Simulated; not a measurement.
Level of theory: DFT PBE, scalar-relativistic, plane waves, PAW. Cutoff 420 eV, Γ-centred 6×6×6 mesh (12-atom cell), Gaussian smearing of 0.02 eV, no spin polarisation.

Formation energies are uncorrected and refer to the elements' standard structures at the same level (N₂ as a molecule).

Question: Give a relaxed trial structure of an orthorhombic semiconductor with formula Al2InN3, with a gap near 2.2 eV, a formation energy near −0.86 eV/atom and a density near 4.80 g/cm³, in a cell of 12 atoms.

Answer: Al2InN3, space group Cmc2_1 (No. 36). Al has 4 N at 1.90–1.92 Å; In has 4 N at 2.18–2.20 Å; N on a site of symmetry 1 is surrounded by 3 Al at 1.90–1.92 Å and 1 In at 2.18 Å; around N on a site of symmetry m lie 2 Al at 1.91 Å and 2 In at 2.19–2.20 Å.

```xyz
12
Lattice="4.9170 -2.8277 0.0000 4.9170 2.8277 0.0000 0.0000 0.0000 5.2498" Properties=species:S:1:pos:R:3 pbc="T T T"
Al    3.2291    0.9232    0.0023
Al    6.6050    0.9232    0.0023
Al    6.6050   -0.9232    2.6272
Al    3.2291   -0.9232    2.6272
In    4.9170   -1.8215    5.2274
In    4.9170    1.8215    2.6024
N     6.7377   -0.8398    4.5379
N     3.0963   -0.8398    4.5379
N     4.9170    1.6873    4.8018
N     4.9170   -1.6873    2.1769
N     3.0963    0.8398    1.9129
N     6.7377    0.8398    1.9129
```

- Volume per atom: 12.17 Å³
- Density: 4.80 g/cm³
- Energy over the elements: −0.861 eV/atom
- Gap on the 6×6×6 mesh of the 12-atom cell: 2.16 eV

The cell was found from a proposed guess, not taken from experiment. Other answers may fit too; this one was computed.

Kohn–Sham gaps at this level usually fall short of measured ones. A later test with randomly moved atoms came back to the same energy, though modes that don't fit the test's cell weren't probed.

Time and hardware: of two of the runs behind this (PBE cell relaxation; inputs of 12 atoms), the shorter needed 60 s of wall time and the longer 2.9 min, on one thread of Intel Xeon at 2.5 GHz (Skylake/Cascade Lake). Launch command: `dft run input.yaml --threads 1 --pin off --max-ram 2560MiB --backend cpu --events-out ev --progress --plain --runs-dir out`. The hosts were shared with other jobs. The program was a development build.
